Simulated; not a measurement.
Computed with an electronic-structure code, DFT PBE, scalar-relativistic, plane waves, PAW. All cells share a 420 eV cutoff and Γ-centred k meshes spaced about 0.3 Å⁻¹ or finer (0.25 for metals, 2π included). No spin polarisation.

All energies are static (0 K, no zero-point motion).

Two relaxed structures of Ge4MoPt:

A.

```
CELL_PARAMETERS angstrom
-2.16683 2.16683 5.69570
2.16683 -2.16683 5.69570
2.16683 2.16683 -5.69570
ATOMIC_POSITIONS crystal
Ge 0.86141 0.36141 0.50000
Ge 0.36141 0.86141 0.50000
Ge 0.13859 0.63859 0.50000
Ge 0.63859 0.13859 0.50000
Mo 0.00000 0.00000 0.00000
Pt 0.50000 0.50000 0.00000
```

B.

```
CELL_PARAMETERS angstrom
6.23964 0.00000 0.00000
0.00000 2.76475 0.00000
-0.03149 0.00000 6.35568
ATOMIC_POSITIONS crystal
Ge 0.33446 0.50000 0.12311
Ge 0.66554 0.50000 0.87689
Ge 0.82931 0.00000 0.37131
Ge 0.17069 0.00000 0.62869
Mo 0.00000 0.00000 0.00000
Pt 0.50000 0.50000 0.50000
```

Question: Which form is favoured at zero pressure, and by what margin per atom?

Answer: A is lower, by 36 meV/atom. A has space group I4/mmm (No. 139), 17.8 Å³/atom and no gap on its mesh; B has space group P2/m (No. 10), 18.3 Å³/atom and no gap. Counting Ge atoms around Mo and Pt (those within 1.25 times the shortest such distance or 1.15 times the sum of covalent radii), A has Mo 8, Pt 8 and B has Mo 6, Pt 6. A and B both hold Ge–Ge pairs. In A, around Ge lie 1 Ge at 2.54 Å, 2 Mo at 2.68 Å, 2 Pt at 2.68 Å and 5 Ge at 3.06–3.16 Å; Mo is surrounded by 8 Ge at 2.68 Å and 4 Pt at 3.06 Å; around Pt lie 8 Ge at 2.68 Å and 4 Mo at 3.06 Å. In B, around Ge on its first site lie 1 Ge at 2.60 Å, 1 Pt at 2.60 Å, 2 Mo at 2.62 Å and 2 Ge at 2.76 Å; Mo is surrounded by 6 Ge at 2.59–2.62 Å and 2 Mo at 2.76 Å; Pt is surrounded by 6 Ge at 2.60–2.61 Å and 2 Pt at 2.76 Å; 1 more site not described. Both come from trial cells of a structure search, whose lowest cell (P2_1/m, 17.1 Å³/atom) lies 75 meV/atom below the lower of the two.

Spin–orbit coupling, which can matter for Pt, is left out. Trial moments fell under 0.15 μB along the way in I4/mmm and P2/m; another start might hold them. Cells relaxed within their symmetry can be saddle points. Some types were kept out of the candidates beforehand, so the set may lack a known form.

Wall-clock times, where recorded: PBE single point (2 runs, 6 atoms), 36 to 56 s each; PBE cell relaxation (3 runs, 6 to 12 atoms), 2.1 to 6.8 min each. They ran on one thread of Intel Xeon at 2.7 GHz. Launch command: `dft run input.yaml --threads 1 --pin off --max-ram 2560MiB --backend cpu --events-out ev --progress --plain --runs-dir out`. Each time covers all that its run computed. The hosts were shared with other jobs. The program was a development build.
